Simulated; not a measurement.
**AlN: a single-point run**

Aim: a sound single-point run of AlN. The structure is shown as the input types it. The cell is built on a prototype (NiAs type) and needn't be the phase found in nature.

Computed with an electronic-structure code (density functional or hybrid calculation with the settings of its input, plane waves (as first typed), unless a step's input says otherwise).

2 further runs of the same task are left out: 2 that didn't finish.

### 1 The system as given

Symmetry: P6_3/mmc, No. 194, hexagonal system. Conventional cell: a = 2.833 Å, b = 2.833 Å, c = 4.841 Å, α = 90.00°, β = 90.00°, γ = 120.00°. Al (site symmetry -3m) is surrounded by 6 N at 2.03 Å. N (site symmetry -6m2) has 6 Al at 2.03 Å as nearest neighbours.

As a file:

```cif
data_structure
_symmetry_space_group_name_H-M 'P6_3/mmc'
_symmetry_Int_Tables_number 194
_cell_length_a 2.8329
_cell_length_b 2.8329
_cell_length_c 4.8410
_cell_angle_alpha 90.000
_cell_angle_beta 90.000
_cell_angle_gamma 120.000
_cell_volume 33.64
loop_
_atom_site_label
_atom_site_type_symbol
_atom_site_symmetry_multiplicity
_atom_site_Wyckoff_symbol
_atom_site_fract_x
_atom_site_fract_y
_atom_site_fract_z
_atom_site_occupancy
Al1 Al 2 a 0.00000 0.00000 0.00000 1
N1 N 2 c 0.33333 0.66667 0.25000 1
```

### 2 Running it

input.yaml

```yaml
crystal:
  lattice:
    - [2.8328531135, 0.0, 0.0]
    - [-1.4164265567, 2.4533227615, 0.0]
    - [0.0, 0.0, 4.8410108391]
  atoms:
    - { symbol: Al, position: [0.0, 0.0, 0.0] }
    - { symbol: Al, position: [0.0, 0.0, 0.5] }
    - { symbol: "N", position: [0.3333333333, 0.6666666667, 0.25] }
    - { symbol: "N", position: [0.6666666667, 0.3333333333, 0.75] }
kpoints:
  mp_grid: { grid: [6, 6, 2] }
hamiltonian:
  xc: hse06
scf:
  occupations: { method: fixed }
  n_extra_bands: 5
  max_iter: 93
output:
  forces: true
  stress: true
  eigenvalues: true
basis:
  ecutwfc: 40
```

Command:

```
$ dft run input.yaml --threads 4 --pin off --max-ram 3686MiB --backend cpu --events-out ev --progress --plain --runs-dir out
```

What happens when this is run?

The run converged and reported no error, with warnings (cutoff below recommended, metallic iterate, stress exchange threshold loose). It gives a pressure of -124 GPa, which is large.

In the input, basis.ecutwfc is 40. With so few plane waves the basis is incomplete by a wide margin. The potentials' recommended cutoff is 420 eV.

Run again and compare: delete basis.ecutwfc (the default then holds).

Time and hardware: of two timed runs behind this (inputs of 4 atoms), the shorter needed 1.2 s of wall time and the longer 4.8 s, on 4 threads (processor not recorded). For example: HSE06 single point, 4.8 s. The program was a development build.
